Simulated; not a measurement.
Theory: DFT PBE, scalar-relativistic, plane waves, PAW. All cells share a 420 eV cutoff and Γ-centred k meshes spaced at most about 0.3 Å⁻¹ (about 0.25 or finer for metals, 2π included). No spin polarisation.

Each guess is relaxed in cell and atoms at zero pressure, on a coarse mesh first where it starts far from rest and then on a converged one. The steps can't lower the symmetry of the start, but it can rise. Energies are static (0 K, no zero-point motion).

Two unrelaxed guesses for TiAl3:

A.

```yaml
crystal:
  lattice:
    - [0.00000, 3.13403, 3.13403]
    - [3.13403, 0.00000, 3.13403]
    - [3.13403, 3.13403, 0.00000]
  atoms:
    - { symbol: Ti, position: [0.50000, 0.50000, 0.50000] }
    - { symbol: Al, position: [0.00000, 0.00000, 0.00000] }
    - { symbol: Al, position: [0.25000, 0.25000, 0.25000] }
    - { symbol: Al, position: [0.75000, 0.75000, 0.75000] }
```

B.

```yaml
crystal:
  lattice:
    - [3.84809, 0.00000, 0.00000]
    - [0.00000, 3.84809, 0.00000]
    - [0.00000, 0.00000, 3.84809]
  atoms:
    - { symbol: Ti, position: [0.00000, 0.00000, 0.00000] }
    - { symbol: Al, position: [0.50000, 0.00000, 0.50000] }
    - { symbol: Al, position: [0.00000, 0.50000, 0.50000] }
    - { symbol: Al, position: [0.50000, 0.50000, 0.00000] }
```

Problem. Where do they end, and which end is lower?

Solution. B ends lower, by 0.40 eV/atom. A: Fm-3m at 15.4 Å³/atom → Fm-3m (BiF3 (D0_3) type) at 16.3 Å³/atom; B: Pm-3m at 14.2 Å³/atom → Pm-3m (Cu3Au (L1_2) type) at 15.8 Å³/atom. Counting all near atoms (those within 1.25 times the shortest distance at each site; a plus sign parts nearer from farther groups), the end of A has Ti 8+6, Al 8+6 and the end of B has Ti 12, Al 12. End of A. Conventional cell: a = 6.395 Å. Ti has 8 Al at 2.77 Å and 6 Al at 3.20 Å; around Al on a site of symmetry m-3m lie 8 Al at 2.77 Å and 6 Ti at 3.20 Å; Al on a site of symmetry -43m has 4 Al at 2.77 Å, 4 Ti at 2.77 Å and 6 Al at 3.20 Å. End of B. Conventional cell: a = 3.980 Å. Ti is surrounded by 12 Al at 2.81 Å; Al has 4 Ti at 2.81 Å and 8 Al at 2.81 Å.

Cells without such a test can be saddle points. Shaken at random and relaxed again, the end of B came back. Neither end is the lowest form computed: that has Ti and Al ordered on fcc sites, space group I4/mmm (No. 139) and lies 33 meV/atom below the better end. Some types were kept out of the candidates beforehand, so the set may lack a known form.
